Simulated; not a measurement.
This Sn₃Pb₂S₅ structure is the end of a relaxation. The cell was found from a structure generator's guess, not taken from experiment.

All numbers below come from DFT PBE, scalar-relativistic, plane waves, PAW. Cutoff 420 eV, Γ-centred mesh, Gaussian smearing, no spin polarisation.

```
CELL_PARAMETERS angstrom
-2.09252 2.09252 14.80383
2.09252 -2.09252 14.80383
2.09252 2.09252 -14.80383
ATOMIC_POSITIONS crystal
Sn 0.00000 0.00000 0.00000
Sn 0.20143 0.20143 0.00000
Sn 0.79857 0.79857 0.00000
Pb 0.59997 0.59997 0.00000
Pb 0.40003 0.40003 0.00000
S 0.90099 0.90099 0.00000
S 0.50000 0.50000 0.00000
S 0.09901 0.09901 0.00000
S 0.70318 0.70318 0.00000
S 0.29682 0.29682 0.00000
```

Formation energies are uncorrected and refer to the elements' standard structures at the same level. The references include grey tin.

Q: What space group does it have?

A: I4/mmm (No. 139), with Sn and Pb ordered on rock salt sites. Conventional cell: a = 4.185 Å, c = 29.608 Å. Sn on a site of symmetry 4/mmm has 6 S at 2.93–2.96 Å; Sn on a site of symmetry 4mm has 6 S at 2.82–3.03 Å; around Pb lie 6 S at 2.96–3.06 Å; S on a site of symmetry 4mm has 2 Sn at 2.93–3.03 Å and 4 Pb at 2.96 Å; 2 more sites not described.

Q: What is its formation energy per atom?

A: −0.463 eV/atom. A negative formation energy is needed for stability but isn't enough: competing phases decide.

Q: Is it a metal?

A: No, the gap on the 12×12×12 mesh is 0.09 eV.

The last run used a 12×12×12 mesh for its 10-atom cell and Gaussian smearing of 0.01 eV. Spin–orbit coupling, which can matter for Pb, is left out. Kohn–Sham gaps at this level usually fall short of measured ones. The missing spin–orbit coupling can work the other way here. The reference form of S is held partly by dispersion forces, which this level lacks. Small gaps are read on the mesh alone, and bands can cross between its points. A later test with randomly moved atoms ended 4 meV/atom lower on a coarse mesh, in Cm at a loose tolerance, which is no clear verdict on its stability.

Wall-clock times with 10 atoms in the input, where recorded: PBE single point, 8.5 s; PBE cell relaxation, 5.1 min. They ran on 4 threads of Intel Xeon at 2.7 GHz. Launch command: `dft run input.yaml --threads 4 --pin off --max-ram 8192MiB --backend cpu --events-out ev --progress --plain --runs-dir out`. The times give a sense of scale, and aren't a controlled comparison. The hosts were shared, so the times are rough. The program was a development build.
